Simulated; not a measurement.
## What DFT gives for BaOsO₃

```
CELL_PARAMETERS angstrom
4.08201 0.00000 0.00000
0.00000 4.08201 0.00000
0.00000 0.00000 4.08201
ATOMIC_POSITIONS crystal
Os 0.00000 0.00000 0.00000
Ba 0.50000 0.50000 0.50000
O 0.50000 0.00000 0.00000
O 0.00000 0.50000 0.00000
O 0.00000 0.00000 0.50000
```

Single point with PBE, no spin polarisation. Cutoff 420 eV, PAW datasets, 8×8×8 Γ-centred k mesh, fermi-dirac filling (width 0.0301 eV).

**Question.** What is the formation energy?

**Answer.** -1.65 eV an atom against the elements' usual phases (free molecules for gases, crystals otherwise, with no correction for O₂ or N₂), so it is bound against them; other compounds may still compete. Relaxing would lower it.

**Question.** What does the stress say?

**Answer.** The pressure is -5.5 GPa (compression positive), so with the atoms held at these fractions the cell would first shrink.

**Question.** Give the Bader charges.

**Answer.** Bader charges in e: Ba +1.56, Os +1.83, O -1.13. In the mean Os gives up most and O takes most.

**Question.** What happens at the Fermi level?

**Answer.** It is a metal, with about 4.3 states/eV a cell as the mean within 0.25 eV of the Fermi level, mostly Os d (60 %) and O p (36 %).

Origin: a known structure type with other elements, at an estimated volume, so it need not be a known compound. Caveats: many states at the Fermi level without spin polarisation, so a magnetic state may lie lower; correlation that this level lacks may open a gap in such a compound.

Run time: the run behind this (5 atoms in its input) took 35 s on one thread (processor not recorded). The program was a development build.
